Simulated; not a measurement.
MgSe in the zincblende structure, relaxed with r2SCAN, was run in a PAW code under altered settings. All numbers are computed, without spin polarisation but where a row says otherwise.

```
CELL_PARAMETERS angstrom
0.00000 2.97354 2.97354
2.97354 0.00000 2.97354
2.97354 2.97354 0.00000
ATOMIC_POSITIONS crystal
Mg 0.00000 0.00000 0.00000
Se 0.25000 0.25000 0.25000
```

The base run's other keys:
```yaml
kpoints:
  mp_grid: { grid: [4, 4, 4] }
hamiltonian:
  xc: hse06
scf:
  occupations: { method: fixed }
  n_extra_bands: 4
```

It takes 11 iterations with 965 plane waves at 420 eV and 8 k points, and leaves a mean stress of +0.26 GPa. The gap over this mesh is 3.628 eV. It ran on 4 threads of Arm Neoverse V2, on a shared host.

Outcomes, with energy and stress as changes against the base:

| setting | outcome | ΔF (meV/atom) | Δ mean stress (GPa) | gap on the mesh (eV) | iterations | wall time |
| --- | --- | --- | --- | --- | --- | --- |
| PBE hybrid, exx coeff 0.05, unscreened | converged | – | +0.8 | 2.965 | 9 | 4.3 s |
| scf.exx.ecutfock_ratio: 2 | converged | +0.1 | 0.0 | 3.628 | 11 | 4.5 s |
| PBE hybrid, exx coeff 0.5, omega 0.3 1/Å | converged | – | -0.7 | 4.274 | 16 | 5.7 s |
| PBE hybrid, exx coeff 0.15, omega 0.3 1/Å | converged | – | +0.4 | 3.113 | 10 | 5.2 s |
| scf.occupations: tetrahedron | refused | – | – | – | – | 0.03 s |
| scf.occupations: methfessel_paxton 1.5 | converged | +8.7 | -0.1 | 3.636 | 19 | 5.2 s |

A dash marks a value that wasn't obtained or can't be compared. Stress is positive in compression. The base took 4.7 s.

- PBE hybrid, exx coeff 0.05, unscreened. That is 5 % exact exchange, at all ranges, against HSE06's 25 % screened at 0.208 1/Å. The mean stress moves by +0.8 GPa and the gap on the mesh by -0.663 eV (to 2.965). Totals of different functionals aren't comparable.
- PBE hybrid, exx coeff 0.5, omega 0.3 1/Å. That is 50 % exact exchange, screened with ω = 0.3 1/Å, against HSE06's 25 % screened at 0.208 1/Å. The mean stress moves by -0.7 GPa and the gap on the mesh by +0.646 eV (to 4.274). Totals of different functionals aren't comparable.
- PBE hybrid, exx coeff 0.15, omega 0.3 1/Å. That is 15 % exact exchange, screened with ω = 0.3 1/Å, against HSE06's 25 % screened at 0.208 1/Å. The mean stress moves by +0.4 GPa and the gap on the mesh by -0.515 eV (to 3.113). Totals of different functionals aren't comparable.
- scf.occupations: tetrahedron. It is rejected at once. Error: 2 input errors — fix all and re-run
- scf.occupations: methfessel_paxton 1.5. The free energy moves by +8.7 meV an atom, the mean stress by -0.1 GPa and the gap on the mesh by +0.008 eV (to 3.636). The term −TS is +58 meV an atom, of a sign that arises since this scheme's broadening is partly negative. A width of 1.5 eV moves electrons across a gap of 3.63 eV: this is no longer the ground state.

Within 1 meV an atom, 0.1 GPa and 0.005 eV of the base stay: scf.exx.ecutfock_ratio: 2.

Spin-orbit coupling is left out.

The stress of a hybrid is loosely converged in these runs.

The meshes of the hybrids are coarse, so their gaps aren't converged to the digits shown.
